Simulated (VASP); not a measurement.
# PbSe (Fm-3m) in VASP: further runs

Runs on PbSe. Level: PBE+D3(BJ). Tasks: single point, relaxation of cell and atoms.

All numbers are computed with VASP 6.6.1; they aren't measurements. Logs are shortened: lines on timing, memory, paths and dates and some standing lists are left out, and cuts for length are marked.

**Experimental background.**

A printed reference work, monograph reports, for a bulk crystal of PbSe at 4.2 K: band gap 0.15 eV (direct).

How close the calculation comes is told below.

## 1. The cell of the first run

Symmetry: Fm-3m, No. 225, cubic system. Conventional cell: a = 6.121 Å, b = 6.121 Å, c = 6.121 Å, α = 90.00°, β = 90.00°, γ = 90.00°. Within 4.0 Å of Pb (site symmetry m-3m) lie 6 Se at 3.06 Å. Within 4.0 Å of Se (site symmetry m-3m) lie 6 Pb at 3.06 Å.

## 2. Single point, PBE+D3(BJ)

The input, INCAR:

```
SYSTEM = PbSe
ALGO     = Normal         ! electronic algorithm
EDIFF    = 1E-6           ! SCF threshold, eV
ENCUT    = 500            ! plane-wave cutoff, eV
GGA      = PE             ! functional
GGA_COMPAT= .FALSE.      
ISIF     = 2              ! what is computed and relaxed
ISMEAR   = 0              ! smearing method
IVDW     = 12             ! dispersion correction
LASPH    = .TRUE.         ! aspherical terms in the spheres
LCHARG   = .TRUE.         ! write CHGCAR
LELF     = .TRUE.         ! ELF
LREAL    = .FALSE.        ! projectors in reciprocal space
LVHAR    = .TRUE.       
LWAVE    = .FALSE.        ! write WAVECAR
NBANDS   = 17             ! bands
NELM     = 120            ! most SCF steps
PREC     = Accurate       ! precision mode
SIGMA    = 0.01           ! smearing width, eV
```

The input, KPOINTS:

```
k-points
0
G
  10 10 10
  0 0 0
```

The input, POSCAR:

```
PbSe
1.0
    0.0000000000      3.0606500000      3.0606500000
    3.0606500000      0.0000000000      3.0606500000
    3.0606500000      3.0606500000      0.0000000000
Pb Se
1 1
Direct
    0.0000000000      0.0000000000      0.0000000000
    0.5000000000      0.5000000000      0.5000000000
```

Potentials or basis: VASP PAW PBE potentials, release 64 (Pb_d, Se).

Command:

```sh
> cat potpaw_PBE.64/Pb_d/POTCAR potpaw_PBE.64/Se/POTCAR > POTCAR
> mpirun -np 1 vasp_std > vasp.out
```

OUTCAR:

```text
SYSTEM = PbSe
   EDIFF = 1E-6
   ENCUT = 500
   GGA = PE
   ISIF = 2
   ISMEAR = 0
   IVDW = 12
   LASPH = .TRUE.
   LREAL = .FALSE.
   NELM = 120
   PREC = Accurate
 IVDW          = 12

 ion  position               nearest neighbor table
   1  0.000  0.000  0.000-   2 3.06   2 3.06   2 3.06   2 3.06   2 3.06   2 3.06
   2  0.500  0.500  0.500-   1 3.06   1 3.06   1 3.06   1 3.06   1 3.06   1 3.06

  LATTYP: Found a face centered cubic cell.
 ALAT       =     6.1213000000

  Lattice vectors:

 A1 = (   0.0000000000,   3.0606500000,   3.0606500000)
 A2 = (   3.0606500000,   0.0000000000,   3.0606500000)
 A3 = (   3.0606500000,   3.0606500000,   0.0000000000)

Analysis of symmetry for initial positions (statically):
=====================================================================
 Subroutine PRICEL returns:
 Original cell was already a primitive cell.

 Routine SETGRP: Setting up the symmetry group for a
 face centered cubic supercell.

 Subroutine GETGRP returns: Found 48 space group operations
 (whereof 48 operations were pure point group operations)
 out of a pool of 48 trial point group operations.

The static configuration has the point symmetry O_h .

Analysis of symmetry for dynamics (positions and initial velocities):
=====================================================================
 Subroutine PRICEL returns:
 Original cell was already a primitive cell.

 Routine SETGRP: Setting up the symmetry group for a
 face centered cubic supercell.

 Subroutine GETGRP returns: Found 48 space group operations
 (whereof 48 operations were pure point group operations)
 out of a pool of 48 trial point group operations.

The dynamic configuration has the point symmetry O_h .

 Subroutine INISYM returns: Found 48 space group operations
 (whereof 48 operations are pure point group operations),
 and found     1 'primitive' translations

----------------------------------------------------------------------------------------

                                     Primitive cell

  volume of cell :      57.3418

  direct lattice vectors                    reciprocal lattice vectors
     0.000000000  3.060650000  3.060650000    -0.163363991  0.163363991  0.163363991
     3.060650000  0.000000000  3.060650000     0.163363991 -0.163363991  0.163363991
     3.060650000  3.060650000  0.000000000     0.163363991  0.163363991 -0.163363991

  length of vectors
     4.328412740  4.328412740  4.328412740     0.282954733  0.282954733  0.282954733

[... 80 lines left out ...]
   EDIFF  = 0.1E-05   stopping-criterion for ELM
   LREAL  =      F    real-space projection
   EDIFFG = 0.1E-04   stopping-criterion for IOM
   NSW    =      0    number of steps for IOM
   IBRION =     -1    ionic relax: 0-MD 1-quasi-New 2-CG
   NFREE  =      0    steps in history (QN), initial steepest desc. (CG)
   ISIF   =      2    stress and relaxation
   ISYM   =      2    0-nonsym 1-usesym 2-fastsym
   POTIM  = 0.5000    time-step for ionic-motion
   TEBEG  =    0.0;   TEEND  =   0.0 temperature during run
   PSTRESS=    0.0 pullay stress
   NELECT =      20.0000    total number of electrons
   NUPDOWN=      -1.0000    fix difference up-down
   EMIN   =  10.00;   EMAX   =-10.00  energy-range for DOS
   EFERMI =   0.00;   METHOD = LEGACY
   ISMEAR =     0;   SIGMA  =   0.01  broadening in eV -4-tet -1-fermi 0-gaus
   EFERMI_NEDOS =   21; number of points for ismear=-14 and -15
   IALGO  =     38    algorithm
   IMIX   =      4    mixing-type and parameters
     AMIX     =   0.40;   BMIX     =  1.00
     AMIX_MAG =   1.60;   BMIX_MAG =  1.00
  volume/ion in A,a.u.               =      28.67       193.48
  Fermi-wavevector in a.u.,A,eV,Ry     =   1.152377  2.177676 18.068159  1.327972
  Thomas-Fermi vector in A             =   2.289028
   LORBIT       =      0    0 simple, 1 ext, 2 COOP (PROOUT), +10 PAW based schemes
   GGA     = PE    functional components
   LHFCALC =     F    Hartree Fock is set to
   AEXX    =    0.0000 exact exchange contribution
   IVDW    =    12    specifies the selected vdW correction
   LEPSILON=     F    determine dielectric tensor
   LRPA    =     F    only Hartree local field effects (RPA)
 non-spin polarized calculation
 Gauss-broadening in eV      SIGMA  =   0.01
  energy-cutoff  :      500.00
  volume of cell :       57.34
 maximum number of plane-waves:      1476
   NGX = 15   NGY = 15   NGZ = 15

 number of electron      20.0000000 magnetization

 Free energy of the ion-electron system (eV)
  ---------------------------------------------------
  ext. energy  EPLUGINS =         0.00000000
  ---------------------------------------------------
  free energy    TOTEN  =        -8.17756647 eV

  energy without entropy =       -8.17756647  energy(sigma->0) =       -8.17756647

 E-fermi :   5.2031     XC(G=0):  -9.5299

 val. band max:        5.0703518963   @ k =   0.5000   0.0000   0.0000
 cond. band min:       5.3614720239   @ k =   0.5000   0.0000   0.0000
 fundamental gap:      0.2911201276
 Fermi energy:         5.2031482378

 k-point     1 :       0.0000    0.0000    0.0000
  band No.  band energies     occupation
      1     -11.7676      2.00000
      2     -11.7676      2.00000
      3     -11.7676      2.00000
      4     -11.7636      2.00000
      5     -11.7636      2.00000
      6      -8.5244      2.00000
[... 457 lines left out ...]
      4     -11.7342      2.00000
      5     -11.7316      2.00000
      6      -7.4398      2.00000
[... 9 lines left out ...]
     16      15.7958      0.00000
     17      16.5247      0.00000

 [... further k-points ...]

------------------------ aborting loop because EDIFF is reached ----------------------------------------

 Edisp (eV)   -0.73659

 E8    (eV) :    -0.3436

  FORCE on cell =-STRESS in cart. coord.  units (eV):
  Direction    XX          YY          ZZ          XY          YZ          ZX
  --------------------------------------------------------------------------------------
  -------------------------------------------------------------------------------------
  Total       0.11085     0.11085     0.11085    -0.00000     0.00000     0.00000
  in kB       3.09719     3.09719     3.09719    -0.00000     0.00000     0.00000
  external pressure =        3.10 kB  Pullay stress =        0.00 kB

 VOLUME and BASIS-vectors are now :
 -----------------------------------------------------------------------------
  energy-cutoff  :      500.00
  volume of cell :       57.34
      direct lattice vectors                 reciprocal lattice vectors
     0.000000000  3.060650000  3.060650000    -0.163363991  0.163363991  0.163363991
     3.060650000  0.000000000  3.060650000     0.163363991 -0.163363991  0.163363991
     3.060650000  3.060650000  0.000000000     0.163363991  0.163363991 -0.163363991

 POSITION                                       TOTAL-FORCE (eV/Angst)
 -----------------------------------------------------------------------------------
      0.00000      0.00000      0.00000         0.000000      0.000000      0.000000
      3.06065      3.06065      3.06065         0.000000      0.000000     -0.000000
 -----------------------------------------------------------------------------------
    total drift:                                0.000000     -0.000000     -0.000000

  FREE ENERGIE OF THE ION-ELECTRON SYSTEM (eV)
  ---------------------------------------------------
  free  energy   TOTEN  =        -8.9141516704 eV

  energy  without entropy=       -8.9141516704  energy(sigma->0) =       -8.91415167
```

OSZICAR:

```text
N       E                     dE             d eps       ncg     rms          rms(c)
DAV:   1     0.158324780261E+03    0.15832E+03   -0.93136E+03  1598   0.117E+03
DAV:   2     0.292765478204E+01   -0.15540E+03   -0.15042E+03  1724   0.306E+02
DAV:   3    -0.819410577898E+01   -0.11122E+02   -0.11051E+02  2064   0.877E+01
DAV:   4    -0.845764195552E+01   -0.26354E+00   -0.26337E+00  2011   0.150E+01
DAV:   5    -0.846638860733E+01   -0.87467E-02   -0.87463E-02  2282   0.267E+00    0.277E+00
DAV:   6    -0.817937885168E+01    0.28701E+00   -0.70229E-01  2458   0.578E+00    0.157E+00
DAV:   7    -0.817447708170E+01    0.49018E-02   -0.11986E-01  1933   0.167E+00    0.854E-01
DAV:   8    -0.817790787794E+01   -0.34308E-02   -0.12851E-02  1944   0.124E+00    0.158E-01
DAV:   9    -0.817749950174E+01    0.40838E-03   -0.26622E-03  2462   0.511E-01    0.510E-02
DAV:  10    -0.817755943712E+01   -0.59935E-04   -0.22002E-04  1873   0.843E-02    0.186E-02
DAV:  11    -0.817756656249E+01   -0.71254E-05   -0.63876E-05  2136   0.795E-02    0.931E-03
DAV:  12    -0.817756646880E+01    0.93685E-07   -0.34162E-06  1950   0.121E-02
   1 F= -.89141517E+01 E0= -.89141517E+01  d E =-.583747E-81
```

Run time: 33 s. Hardware: 1 thread of Intel Xeon (Emerald Rapids), shared host; peak memory 0.21 GiB.

What came out:

| Item | Value |
| --- | --- |
| Free energy | -8.9142 eV |
| Pressure | 0.3 GPa |
| Band gap on the k mesh | 0.29 eV |
| Dispersion energy per atom | -0.368 eV |

Levels at points of the mesh, in eV from the valence-band top:
```tsv
k point	band 8	band 9	band 10	band 11	band 12	band 13
(0.00, 0.00, 0.00)	-1.88	-1.88	-1.88	4.71	4.71	4.71
(0.50, 0.00, 0.00)	-1.47	-1.47	0.00	0.29	1.70	1.70
(0.50, 0.50, 0.00)	-4.99	-3.24	-3.24	3.69	5.61	5.61
```

Caveat: spin-orbit coupling is left out, which moves the levels of the heavy elements.

## 3. Single point, PBE+D3(BJ) (27.12 Å³/atom)

This run uses another cell than the first one, of 27.12 Å³/atom.

The input, INCAR:

```
  ALGO = Normal
  EDIFF = 1E-6
  ENCUT = 500
  GGA = PE
  GGA_COMPAT = False
  ISIF = 2
  ISMEAR = 0
  IVDW = 12
  LASPH = True
  LCHARG = True
  LELF = True
  LREAL = False
  LVHAR = True
  LWAVE = False
  NBANDS = 17
  NELM = 120
  PREC = Accurate
  SIGMA = 0.01
```

The input, KPOINTS:

```
k-points
0
Gamma
  10 10 10
```

The input, POSCAR:

```
PbSe
1.0
    0.0000000000      3.0044895062      3.0044895062
    3.0044895062      0.0000000000      3.0044895062
    3.0044895062      3.0044895062      0.0000000000
Pb Se
1 1
Direct
    0.0000000000      0.0000000000      0.0000000000
    0.5000000000      0.5000000000      0.5000000000
```

Potentials or basis: VASP PAW PBE potentials, release 64 (Pb_d, Se).

Command:

```sh
> cat potpaw_PBE.64/Pb_d/POTCAR potpaw_PBE.64/Se/POTCAR > POTCAR
> mpirun -np 1 vasp_std > vasp.out
```

OUTCAR:

```text
EDIFF = 1E-6
   ENCUT = 500
   GGA = PE
   ISIF = 2
   ISMEAR = 0
   IVDW = 12
   LASPH = True
   LREAL = False
   NELM = 120
   PREC = Accurate
 IVDW          = 12

 ion  position               nearest neighbor table
   1  0.000  0.000  0.000-   2 3.00   2 3.00   2 3.00   2 3.00   2 3.00   2 3.00
   2  0.500  0.500  0.500-   1 3.00   1 3.00   1 3.00   1 3.00   1 3.00   1 3.00

  LATTYP: Found a face centered cubic cell.
 ALAT       =     6.0089790124

  Lattice vectors:
[... 667 lines left out ...]

------------------------ aborting loop because EDIFF is reached ----------------------------------------

 Edisp (eV)   -0.77971

 E8    (eV) :    -0.3635

  FORCE on cell =-STRESS in cart. coord.  units (eV):
  Direction    XX          YY          ZZ          XY          YZ          ZX
  --------------------------------------------------------------------------------------
  -------------------------------------------------------------------------------------
  Total       1.23345     1.23345     1.23345     0.00000     0.00000    -0.00000
  in kB      36.43249    36.43249    36.43249     0.00000     0.00000    -0.00000
  external pressure =       36.43 kB  Pullay stress =        0.00 kB

 VOLUME and BASIS-vectors are now :
 -----------------------------------------------------------------------------
  energy-cutoff  :      500.00
  volume of cell :       54.24
      direct lattice vectors                 reciprocal lattice vectors
     0.000000000  3.004489506  3.004489506    -0.166417622  0.166417622  0.166417622
     3.004489506  0.000000000  3.004489506     0.166417622 -0.166417622  0.166417622
     3.004489506  3.004489506  0.000000000     0.166417622  0.166417622 -0.166417622

 POSITION                                       TOTAL-FORCE (eV/Angst)
 -----------------------------------------------------------------------------------
      0.00000      0.00000      0.00000        -0.000000     -0.000000     -0.000000
      3.00449      3.00449      3.00449         0.000000      0.000000      0.000000
 -----------------------------------------------------------------------------------
    total drift:                                0.000000     -0.000000     -0.000000

  FREE ENERGIE OF THE ION-ELECTRON SYSTEM (eV)
  ---------------------------------------------------
  free  energy   TOTEN  =        -8.8764844394 eV

  energy  without entropy=       -8.8764844394  energy(sigma->0) =       -8.87648444
```

OSZICAR:

```text
N       E                     dE             d eps       ncg     rms          rms(c)
DAV:   1     0.158251695564E+03    0.15825E+03   -0.93951E+03  1622   0.118E+03
DAV:   2     0.313117165964E+01   -0.15512E+03   -0.14984E+03  1694   0.311E+02
DAV:   3    -0.808147987281E+01   -0.11213E+02   -0.11139E+02  2008   0.897E+01
DAV:   4    -0.834328094955E+01   -0.26180E+00   -0.26160E+00  1979   0.149E+01
DAV:   5    -0.835198674716E+01   -0.87058E-02   -0.87053E-02  2322   0.270E+00    0.290E+00
DAV:   6    -0.809984075512E+01    0.25215E+00   -0.58903E-01  2486   0.566E+00    0.171E+00
DAV:   7    -0.809401142063E+01    0.58293E-02   -0.11438E-01  2012   0.169E+00    0.880E-01
DAV:   8    -0.809699121427E+01   -0.29798E-02   -0.11364E-02  2010   0.121E+00    0.115E-01
DAV:   9    -0.809673489424E+01    0.25632E-03   -0.20916E-03  2472   0.494E-01    0.467E-02
DAV:  10    -0.809676959272E+01   -0.34698E-04   -0.18519E-04  1894   0.818E-02    0.183E-02
DAV:  11    -0.809677626899E+01   -0.66763E-05   -0.62310E-05  2123   0.801E-02    0.108E-02
DAV:  12    -0.809677607885E+01    0.19014E-06   -0.35501E-06  1976   0.126E-02
   1 F= -.88764844E+01 E0= -.88764844E+01  d E =-.140276E-12
```

Wall time 30 s (1 thread of Intel Xeon 8481C, shared host); peak memory 0.21 GiB.

Results:

| Item | Value |
| --- | --- |
| Free energy | -8.8765 eV |
| Pressure | 3.6 GPa |
| Band gap on the k mesh | 0.09 eV |
| Dispersion energy per atom | -0.390 eV |

Levels at points of the mesh, in eV from the valence-band top:
```csv
k point,band 6,band 7,band 8,band 9,band 10,band 11,band 12,band 13,band 14,band 15
"(0.00, 0.00, 0.00)",-14.14,-6.27,-2.20,-2.20,-2.20,4.78,4.78,4.78,6.33,6.33
"(0.50, 0.00, 0.00)",-12.94,-9.20,-1.75,-1.75,0.00,0.09,1.51,1.51,8.56,10.05
"(0.50, 0.50, 0.00)",-12.47,-7.54,-5.52,-3.65,-3.65,3.39,5.77,5.77,6.23,11.36
```

Caveat: the cell stands under pressure; spin-orbit coupling is left out, which moves the levels of the heavy elements. A k mesh can miss the band edges.

## 4. Relaxation of cell and atoms, PBE+D3(BJ)

This run uses another cell than the first one, of 28.85 Å³/atom.

The input, INCAR:

```
SYSTEM = PbSe
ALGO     = Normal         ! electronic algorithm
EDIFF    = 1E-7           ! SCF threshold, eV
EDIFFG   = -0.001         ! ionic threshold
ENCUT    = 500            ! plane-wave cutoff, eV
GGA      = PE             ! functional
GGA_COMPAT= .FALSE.      
IBRION   = 2              ! ionic algorithm
ISIF     = 3              ! what is computed and relaxed
ISMEAR   = 0              ! smearing method
IVDW     = 12             ! dispersion correction
LASPH    = .TRUE.         ! aspherical terms in the spheres
LCHARG   = .FALSE.        ! write CHGCAR
LREAL    = .FALSE.        ! projectors in reciprocal space
LWAVE    = .FALSE.        ! write WAVECAR
NELM     = 120            ! most SCF steps
NELMIN   = 4            
NSW      = 80             ! ionic steps
PREC     = Accurate       ! precision mode
SIGMA    = 0.01           ! smearing width, eV
```

The input, KPOINTS:

```
k-points
0
G
  10 10 10
  0 0 0
```

The input, POSCAR:

```
PbSe
1.0
    0.0000000000      3.0671009744      3.0671009744
    3.0671009744      0.0000000000      3.0671009744
    3.0671009744      3.0671009744      0.0000000000
Pb Se
1 1
Direct
    0.0000000000      0.0000000000      0.0000000000
    0.5000000000      0.5000000000      0.5000000000
```

Command:

```sh
> cat potpaw_PBE.64/Pb_d/POTCAR potpaw_PBE.64/Se/POTCAR > POTCAR
> mpirun -np 1 vasp_std > vasp.out
```

Wall time 42 s (1 thread of Intel Xeon 8481C, shared host); peak memory 0.21 GiB.

The run converged. Its results:

```yaml
Free_energy: -8.9146 eV
Relaxed_volume: 28.85 Å³/atom
Relaxed_cell: a = 4.337 Å, b = 4.337 Å, c = 4.337 Å, α = 60.00°, β = 60.00°, γ = 60.00°
Space_group_after_relaxing_to_0.1_Å: Fm-3m (No. 225)
Energy_gained_by_relaxing: 0.0 meV/atom
Ionic_steps: 3
Pressure_after_relaxing: 0.0 GPa
Band_gap_on_the_k_mesh: 0.31 eV
Dispersion_energy_per_atom: -0.366 eV
```

Final structure:
```xyz
2
Lattice="0.0000 3.0669 3.0669 3.0669 0.0000 3.0669 3.0669 3.0669 0.0000" Properties=species:S:1:pos:R:3 pbc="T T T"
Pb    0.0000    0.0000    0.0000
Se    3.0669    3.0669    3.0669
```

Levels at points of the mesh, in eV from the valence-band top:
```
           k point  band 7  band 8  band 9  band 10  band 11  band 12  band 13  band 14
(0.00, 0.00, 0.00)   -6.31   -1.85   -1.85    -1.85     4.70     4.70     4.70     6.53
(0.50, 0.00, 0.00)   -8.77   -1.44   -1.44     0.00     0.31     1.71     1.71     8.55
(0.50, 0.50, 0.00)   -7.37   -4.93   -3.19    -3.19     3.72     5.59     5.59     6.03
```

Caveat: spin-orbit coupling is left out, which moves the levels of the heavy elements. A k mesh can miss the band edges.

## 5. The runs side by side

| task | cell | gap on the mesh (eV) | pressure (GPa) |
| --- | --- | --- | --- |
| single point | a = 4.328 Å, angles 60.0°, 2 atoms | 0.29 | 0.3 |
| single point | a = 4.249 Å, angles 60.0°, 2 atoms | 0.09 | 3.6 |
| relaxation of cell and atoms | relaxed from a = 4.338 Å, angles 60.0°, 2 atoms | 0.31 | 0.0 |

Alike in all rows: level PBE+D3(BJ); potentials or basis VASP PAW PBE potentials, release 64 (Pb_d, Se); no spin polarisation; k mesh 10 × 10 × 10; cutoff (eV) 500; smearing gaussian 0.01 eV.

Caveats: spin-orbit coupling is left out, which moves the levels of the heavy elements; the cell stands under pressure (at least some runs).

Total energies depend on the potentials used, so only differences within one code and one set of settings carry meaning.

## 6. Against experiment

Step 2. Measured gap of PbSe: 0.15 eV (direct; 4.2 K; a printed reference work, monograph). This calculation gives 0.29 eV (+0.14 eV). 2 values of this kind are on record (0.15 to 0.28 eV); this one was drawn at random. Spin-orbit coupling on Pb, Se is left out. The value is that of PBE+D3(BJ) on a finite k mesh, which can miss the band edges, without temperature or zero-point motion.
